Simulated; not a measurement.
**Ionic part of the dielectric constant of ZnSe3, mode by mode**

These are results of an electronic-structure code, DFT PBE, scalar-relativistic, plane waves, PAW, not measurements. Settings: 420 eV plane-wave cutoff, Γ-centred 6×6×4 mesh, fixed occupations. No spin polarisation. Phonons by linear response, acoustic sum rule imposed.

Space group P-42_1m (No. 113), tetragonal, a = 5.676 Å, c = 7.885 Å. Around Zn lie 4 Se at 2.47 Å; Se on a site of symmetry 2mm is surrounded by 2 Se at 2.38 Å; Se on a site of symmetry m is surrounded by 1 Se at 2.38 Å and 2 Zn at 2.47 Å.

The cell was found from a proposed guess, not taken from experiment. Modes under 40 cm⁻¹ are poorly fixed, and the static dielectric constant leans on them. No dispersion correction is applied, so modes and constants that involve weak contacts between layers, chains or molecules come out too soft.

The primitive cell has V = 254.06 Å³ and ε∞,yy = 5.879. Each polar mode adds Δε = (4.92064×10⁷/V)·S/ν² along y, with S its oscillator strength in e²/amu, ν in cm⁻¹ and V in Å³.

**Question.** From these modes, find each Δε and ε0,yy.
| ν (cm⁻¹) | S_yy (e²/amu) |
| --- | --- |
| 37.24 | 0.0134 |
| 62.09 | 0.01341 |
| 72.34 | 0.00065 |
| 183.97 | 0.00032 |
| 201.20 | 0.1865 |
| 248.95 | 0.01621 |

**Answer.**
```json
{"ν (cm⁻¹)": "37.24", "Δε": "1.87"}
{"ν (cm⁻¹)": "62.09", "Δε": "0.67"}
{"ν (cm⁻¹)": "72.34", "Δε": "0.02"}
{"ν (cm⁻¹)": "183.97", "Δε": "0.00"}
{"ν (cm⁻¹)": "201.20", "Δε": "0.89"}
{"ν (cm⁻¹)": "248.95", "Δε": "0.05"}
```

The sum is 3.50, so ε0,yy = 9.38; the run's tensor has 9.39.

**Question.** Where do the longitudinal modes lie for a wave vector along y?

**Answer.** At 41.31, 65.40, 72.54, 183.99, 215.75, 250.46 cm⁻¹. The Lyddane–Sachs–Teller product Π(ν_LO/ν_TO)² = 1.60 agrees with ε0/ε∞ = 1.60.

Timing: the PBE phonon run behind this took 14 min (wall time) on 3 threads of Arm Neoverse V1, with a peak memory of 5.1 GiB. The command was `dft run input.yaml --threads 3 --pin off --max-ram 7680MiB --backend cpu --events-out ev --progress --plain --runs-dir out`. The host was shared with other jobs. The program was a development build.
